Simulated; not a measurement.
# VO2: two electronic states of one cell

Aim: solve VO2 (a borrowed structure type, volume estimated) from each of its saved states, at one geometry and mesh, and see which is lowest and how they differ.

Computed, not measured: unnamed code, DFT, r2SCAN, plane waves, PAW.

## 1. Geometry

The structure is tetragonal, space group P4_2/mnm (No. 136). Conventional cell: a = 4.525 Å, b = 4.525 Å, c = 3.119 Å, α = 90.00°, β = 90.00°, γ = 90.00°. Around V (site symmetry mmm) lie 6 O at 1.98 Å. O (site symmetry m2m) is surrounded by 3 V at 1.98 Å.

Symmetry-reduced, conventional setting; the input below types the cell that was run:

```cif
data_structure
_symmetry_space_group_name_H-M 'P4_2/mnm'
_symmetry_Int_Tables_number 136
_cell_length_a 4.5247
_cell_length_b 4.5247
_cell_length_c 3.1193
_cell_angle_alpha 90.000
_cell_angle_beta 90.000
_cell_angle_gamma 90.000
_cell_volume 63.86
loop_
_atom_site_label
_atom_site_type_symbol
_atom_site_symmetry_multiplicity
_atom_site_Wyckoff_symbol
_atom_site_fract_x
_atom_site_fract_y
_atom_site_fract_z
_atom_site_occupancy
V1 V 2 a 0.00000 0.00000 0.00000 1
O1 O 4 f 0.31000 0.31000 0.00000 1
```

The states: A, V1 up, V2 down (collinear spin); B, V1 up, V2 up (collinear spin). Each run reads its own saved solution as saved_state.

## 2. State A: the run

input.yaml

```yaml
crystal:
  lattice:
    - [4.524749, 0.0, 0.0]
    - [0.0, 4.524749, 0.0]
    - [0.0, 0.0, 3.119274]
  atoms:
    - { symbol: V, position: [0.0, 0.0, 0.0], spin: 2.0 }
    - { symbol: V, position: [0.5, 0.5, 0.5], spin: -2.0 }
    - { symbol: O, position: [0.31, 0.31, 0.0] }
    - { symbol: O, position: [0.19, 0.81, 0.5] }
    - { symbol: O, position: [0.69, 0.69, 0.0] }
    - { symbol: O, position: [0.81, 0.19, 0.5] }
kpoints:
  mp_grid: { grid: [5, 5, 8], shift: [0, 0, 0] }
magnetization:
  spin_polarized: true
scf:
  occupations: { method: fermi_dirac, width: 0.0933 }
  lower_state_search: "off"
  max_iter: 200
hamiltonian:
  pseudopotentials: { kind: paw }
  xc: r2scan
basis:
  ecutwfc: 500
  fft_grid_basis: typed
output:
  forces: true
  stress: true
  eigenvalues: true
  bader: true
  populations: true
  elf: true
  write_potential: true
  volumetric_format: npy
  dos:
    e_range: [-12, 8]
    de: 0.05
    projected: { site_lists: { O: [O], V: [V] } }
  write_density: true
checkpoint:
  read: saved_state
```

Launch:

```sh
> dft run input.yaml --threads 1 --pin off --max-ram 2560MiB --backend cpu --events-out ev --progress --plain --runs-dir out
```

## 4. State B: the run

input.yaml, as its differences from that of step 2:

```diff
@@ -7,3 +7,3 @@
     - { symbol: V, position: [0.0, 0.0, 0.0], spin: 2.0 }
-    - { symbol: V, position: [0.5, 0.5, 0.5], spin: -2.0 }
+    - { symbol: V, position: [0.5, 0.5, 0.5], spin: 2.0 }
     - { symbol: O, position: [0.31, 0.31, 0.0] }
@@ -14,2 +14,16 @@
   mp_grid: { grid: [5, 5, 8], shift: [0, 0, 0] }
+  band_path:
+    path:
+      - [0.0, 0.0, 0.0]
+      - [0.0, 0.5, 0.0]
+      - [0.5, 0.5, 0.0]
+      - [0.0, 0.0, 0.0]
+      - [0.0, 0.0, 0.5]
+      - [0.0, 0.5, 0.5]
+      - [0.5, 0.5, 0.5]
+      - [0.0, 0.0, 0.5]
+      - [0.0, 0.5, 0.0]
+      - [0.0, 0.5, 0.5]
+      - [0.5, 0.5, 0.0]
+    npoints: 7
 magnetization:
```

(Steps that only read results are left out.)

Before running it: what results should come out? Wanted: for each run, free energy; largest site moment; size of the net moment; gap; pressure; largest force.

The runs gave:

```tsv
state	free energy (meV/atom)	largest site moment (μB)	size of the net moment (μB/cell)	gap (eV)	pressure (GPa)	largest force (eV/Å)	SCF cycles
A	13.7	0.83	0.00	0.22	-17.6	0.88	11
B	0.0	0.94	2.00	half-metal	-18.1	0.75	11
```

State B wins by 13.7 meV per atom over A. They differ in kind: A is gapped, B is a half-metal. At the same volume their pressures differ by 0.5 GPa. Every run converged, so convergence alone does not show that a state is the lowest.

Caveats: a 3d oxide or halide that comes out metallic without a U or exact exchange, which may be an insulator in nature; a band edge lies within two smearing widths of the Fermi level; the gap is not wide against the smearing.

Of two timed runs behind this (inputs of 6 atoms), the shorter took 1.9 min of wall time and the longer 2.1 min, on one thread of Intel Xeon Platinum 8259CL (Skylake/Cascade Lake). The hosts were shared, and the program was a development build.
